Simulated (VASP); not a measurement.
# P, relaxation of the cell: which settings are enough?

P, Cmce (no. 64), 4 atoms in the cell. LAK; PAW potentials P (PBE set). VASP 6.6.1. The cell is changed on purpose: volume scaled by 1.03.

Wanted: cell volume within 0.2 %; lattice lengths within 0.1 %; shortest distances from each atom, periodic images included within 0.005 Å.

What the run is for: cell.

The series start from Plane-wave cutoff (eV): 380; k-point mesh: 6 × 6 × 4; Relaxation passes: 2; Ionic threshold (EDIFFG): -0.005; Electronic threshold (eV): 1e-6; Precision mode (PREC): Accurate; Relaxation algorithm: IBRION=2 POTIM=0.5. Each series keeps the choices made before it, and each single choice may use up half of a tolerance. Times cover all steps of a run.

## Plane-wave cutoff (eV)

| Plane-wave cutoff (eV) | Cell volume (Å³) | Lattice lengths, largest deviation against the largest value | Shortest distances from each atom, periodic images included, largest deviation (Å) |
|---|---|---|---|
| 260 | 84.7 | 1.9 % | 0.0029 |
| 290 | 85.96 | 1.1 % | 0.0007 |
| 330 | 87.1 | 0.25 % | 0.0010 |
| 380 | 87.35 | 0.075 % | 0.0006 |
| 450 | 87.34 | 0.081 % | 0.0007 |
| 540 | 87.37 | 0.086 % | 0.0006 |
| 680 (reference) | 87.43 | 0 % | 0.0000 |

Chosen: 680; the next looser run is off by more than half of the tolerance, so convergence isn't shown beyond this value.

## k-point mesh

| k-point mesh | Cell volume (Å³) | Lattice lengths, largest deviation against the largest value | Shortest distances from each atom, periodic images included, largest deviation (Å) | Time (s) |
|---|---|---|---|---|
| 3 × 3 × 2 | 85.6 | 3 % | 0.1002 | 239 |
| 4 × 4 × 3 | 87.18 | 0.61 % | 0.0291 | 362 |
| 5 × 5 × 3 | 87.45 | 0.27 % | 0.0132 | 441 |
| 6 × 6 × 4 | 87.43 | 0.12 % | 0.0056 | 598 |
| 7 × 7 × 5 | 87.48 | 0.07 % | 0.0023 | 838 |
| 9 × 9 × 6 (reference) | 87.54 | 0 % | 0.0000 | 1348 |

Chosen: 9 × 9 × 6; the next looser run is off by more than half of the tolerance, so convergence isn't shown beyond this value.

## Relaxation passes

| Relaxation passes | Cell volume (Å³) | Lattice lengths, largest deviation against the largest value | Shortest distances from each atom, periodic images included, largest deviation (Å) | Time (s) |
|---|---|---|---|---|
| 1 | 87.58 | 0.016 % | 0.0006 | 1103 |
| 2 | 87.54 | 0 % | 0.0000 | 1348 |
| 3 (reference) | 87.54 | 0 % | 0.0000 | 1369 |

Chosen: 1, the loosest value from which every tighter one stays within half of the tolerance.

## Ionic threshold (EDIFFG)

| Ionic threshold (EDIFFG) | Cell volume (Å³) | Lattice lengths, largest deviation against the largest value | Shortest distances from each atom, periodic images included, largest deviation (Å) |
|---|---|---|---|
| -0.05 | 86.84 | 1.1 % | 0.0044 |
| -0.02 | 87.27 | 0.16 % | 0.0017 |
| -0.01 | 87.27 | 0.16 % | 0.0017 |
| -0.005 | 87.58 | 0.026 % | 0.0005 |
| -0.002 (reference) | 87.53 | 0 % | 0.0000 |

Chosen: -0.005.

## All choices together

| Input | Cell volume (Å³) | Lattice lengths, largest deviation against the largest value | Shortest distances from each atom, periodic images included, largest deviation (Å) |
|---|---|---|---|
| the program's defaults (naive) | 85.13 | 2.1 % | 0.0296 |
| chosen settings | 87.58 | 0.028 % | 0.0005 |
| reference settings throughout | 87.51 | 0 % | 0.0000 |

The chosen settings stay within the tolerance of the reference run, but the reference itself isn't shown to be converged in: Plane-wave cutoff (eV), k-point mesh, Electronic threshold (eV).

Values of the reference run: Lattice lengths: 5.894, 5.894, 4.679 Å.

## The input

INCAR.step1:
```
SYSTEM = P
METAGGA = LAK
ISMEAR = 0
SIGMA = 0.03
LWAVE = .FALSE.
LCHARG = .FALSE.
NSW = 80
PREC = Accurate
LASPH = .TRUE.
LREAL = .FALSE.
ALGO = Normal
EDIFF = 1E-6
NELM = 120
GGA_COMPAT = .FALSE.
IBRION = 2
ISIF = 3
EDIFFG = -0.005
NELMIN = 4
ENCUT = 680
EFERMI = MIDGAP
LMIXTAU = .TRUE.
KPAR = 8
POTIM = 0.5
```

INCAR.step2, as INCAR.step1 but for:
```
- NSW = 80
- IBRION = 2
- ISIF = 3
- EDIFFG = -0.005
- NELMIN = 4
- POTIM = 0.5
+ ISIF = 2
```

KPOINTS:
```
Automatic mesh
0
Gamma
  9 9 6
  0 0 0
```

POSCAR.step1:
```
P
1.0
    1.6640584735     -5.5191505287      0.0000000000
    1.6640584735      5.5191505287      0.0000000000
    0.0000000000      0.0000000000      4.5886250069
P
4
Direct
    0.9041431300      0.0958568700      0.5888151700
    0.0958568700      0.9041431300      0.4111848300
    0.5958568700      0.4041431300      0.0888151700
    0.4041431300      0.5958568700      0.9111848300
```

Commands (each step's output is kept before the next begins):
```
cat potpaw_PBE.64/P/POTCAR > POTCAR
cp INCAR.step1 INCAR
cp POSCAR.step1 POSCAR
mpirun -np 8 vasp_std > vasp.out
cp CONTCAR POSCAR
cp INCAR.step2 INCAR
mpirun -np 8 vasp_std > vasp.out
```

The chosen input took VASP 6.6.1 1103 s on 8 cores (Intel Xeon 6975P-C (Granite Rapids)), a shared host.

## An input that fails: too few ionic steps

It ends without the result that was asked for.

Changes against the starting input:
```
(steps 1 and 2)
- NSW = 80
- NELM = 120
+ NSW = 2
+ NELM = 98
```
